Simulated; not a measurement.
## Settings compared: LaTe

The command:

```bash
dft run input.yaml --threads 1 --pin off --max-ram 2560MiB --backend cpu --events-out ev --progress --plain --runs-dir out
```

Input:

```yaml
crystal:
  lattice:
    - [0.0, 3.334836, 3.334836]
    - [3.334836, 0.0, 3.334836]
    - [3.334836, 3.334836, 0.0]
  atoms:
    - { symbol: Te, position: [0.0, 0.0, 0.0] }
    - { symbol: La, position: [0.5, 0.5, 0.5] }
  symmetry: { tolerance: 0.0003 }
kpoints:
  mp_grid: { grid: [5, 5, 5], shift: [0, 0, 0] }
magnetization:
  spin_polarized: false
scf:
  occupations: { method: fermi_dirac }
hamiltonian:
  pseudopotentials: { kind: paw }
  xc: pbe
basis:
  ecutwfc: 420
output:
  forces: true
  stress: true
  eigenvalues: true
```

Origin of the cell: a known structure type with other elements, at an estimated volume, so it need not be a known compound.

The smearing width isn't typed, so it takes its default of 0.1 eV.

Output of this run (shortened):

```
Pseudopotentials: kind: paw
Pseudopotential: Te, paw, valence charge 16, recommended cutoff 420 eV (normal), Te.paw
Pseudopotential: La, paw, valence charge 11, recommended cutoff 420 eV (normal), La.paw
Functional definition: PBE
  exchange = pbe_x(kappa = kappa, mu = beta*pi^2/3)
  correlation = pbe_c(beta = beta)
Crystal: 2 atoms, lattice volume = 74.174 Å³
Basis set: ecut = 420 eV, 1459 PW (Γ), exchange–correlation on 64×64×64 points (8 copies of the dense FFT grid, shifted against one another)
Bands: 18, of which v1, the nominal top of the filled ones, is band 14 counted from 1 (13 counted from 0)
Symmetry: 48 space group operations
Space group: Fm-3m (ITA 225), of the structure as read, at distance tolerance 1.3e-3 Å
k-points: 10 of 125
[… 4 lines left out …]
Initial density: superposition of atomic densities (neutral atoms: chi_scale 0, normalization atom), corrected by the library's trained network
Functional: x = pbe(κ = 0.804, μ = 0.219515), c = pbe(β = 0.066725)
SCF iter   1: F=—  HF=-13233.197132 eV  Δρ=1.44e-3  dr2=1.59e-3
SCF iter   2: F=—  HF=-13233.196080 eV  Δρ=6.89e-4  dr2=3.02e-4
SCF iter   3: F=—  HF=-13233.196185 eV  Δρ=1.19e-4  dr2=6.18e-6
SCF iter   4: F=—  HF=-13233.196205 eV  Δρ=3.21e-5  dr2=4.01e-7
SCF iter   5: F=-13233.196205 eV  HF=-13233.196206 eV  Δρ=8.11e-6  dr2=7.06e-8
SCF iter   6: F=-13233.196206 eV  HF=-13233.196206 eV  Δρ=9.93e-7  dr2=4.44e-10
SCF 1 converged in 6 iterations: F = -13233.196206 eV  dr2 = 4.44e-10
SCF converged after 6 iterations
Free energy (F): -13233.196206 eV
Harris-Foulkes:  -13233.196206 eV  (|F-HF|=2.11e-10)
Internal energy: -13233.144193 eV  (E = F + TS)
E sigma→0 (E₀):  -13233.170199 eV
Entropy (-TS):   -0.052013 eV (-26.006 meV/atom)
Fermi energy:    10.217695 eV
--- Per-component energies (eV) ---
  E_band       = -315.808708
  E_kinetic    = 369.431405
  E_local      = -1757.644359  (includes V_loc(G=0)·N_el)
  E_nonlocal   = -212.479874
  E_hartree    = 990.640604
  E_xc         = -262.265945
  E_vxc        = -250.017878  (∫ρ·V_xc dr)
  E_paw        = -10080.864518  (= ΣΔE_a)
  E_vpaw       = -446.379935  (= ΣTr[D̂ρ^β])
  E_aug_tail   = -0.000176  (compensation charges beyond the density's cutoff)
  E_ewald      = -2279.961331
  E_smearing   = -0.052013  (= −TS)
  Σ components = -13233.196206   (vs F -13233.196206, Δ=0.00e0)
--- Forces (eV/Å), atoms counted from 1 ---
  atom   1  Te    -0.000000     0.000000    -0.000000
  atom   2  La     0.000000     0.000000     0.000000
  max |Σ_I F_I| component: 0.0 eV/Å
--- Stress (GPa, compression-positive) ---
       -3.724684       0.000000       0.000000
        0.000000      -3.724684      -0.000000
        0.000000       0.000000      -3.724684
  P = ⅓ Tr σ = -3.7247 GPa (-37.247 kbar)
```

The same input was run again with these changes:

1. `hamiltonian.xc` pbe → revpbe; `scf.eigensolver.kind` default → davidson; `basis.precision` default → f64
2. `scf.mixing.algorithm` default → anderson; `scf.mixing.beta` default → 0.1; `scf.mixing.ndim` default → 16
3. `kpoints.mp_grid.grid` [5, 5, 5] → [8, 8, 8]

```json
{"run": "base", "end": "converged", "SCF iterations": "6", "P (GPa)": "-3.72", "max force component (eV/Å)": "0.000", "moment (μB)": "–", "ΔE(σ→0) (meV/atom)": "0"}
{"run": "1", "end": "converged", "SCF iterations": "6", "P (GPa)": "-2.77", "max force component (eV/Å)": "0.000", "moment (μB)": "–", "ΔE(σ→0) (meV/atom)": "–"}
{"run": "2", "end": "converged", "SCF iterations": "8", "P (GPa)": "-3.72", "max force component (eV/Å)": "0.000", "moment (μB)": "–", "ΔE(σ→0) (meV/atom)": "0.00"}
{"run": "3", "end": "converged", "SCF iterations": "6", "P (GPa)": "-3.67", "max force component (eV/Å)": "0.000", "moment (μB)": "–", "ΔE(σ→0) (meV/atom)": "7.08"}
```

Energies are compared only where functional, datasets, charge and starting cell are the same.

Caveats of the base run: no moments, though an odd count or open d shells may carry them; no spin-orbit coupling, though heavy elements are present; the k mesh is coarse if the cell is a metal.

Run 1: forces of this functional can be a tenth off on datasets made under PBE.

The base run ran for 1.4 s on 1 thread of Arm Neoverse V2, with other jobs on the host, peak memory 0.32 GiB, from the program's own first density.
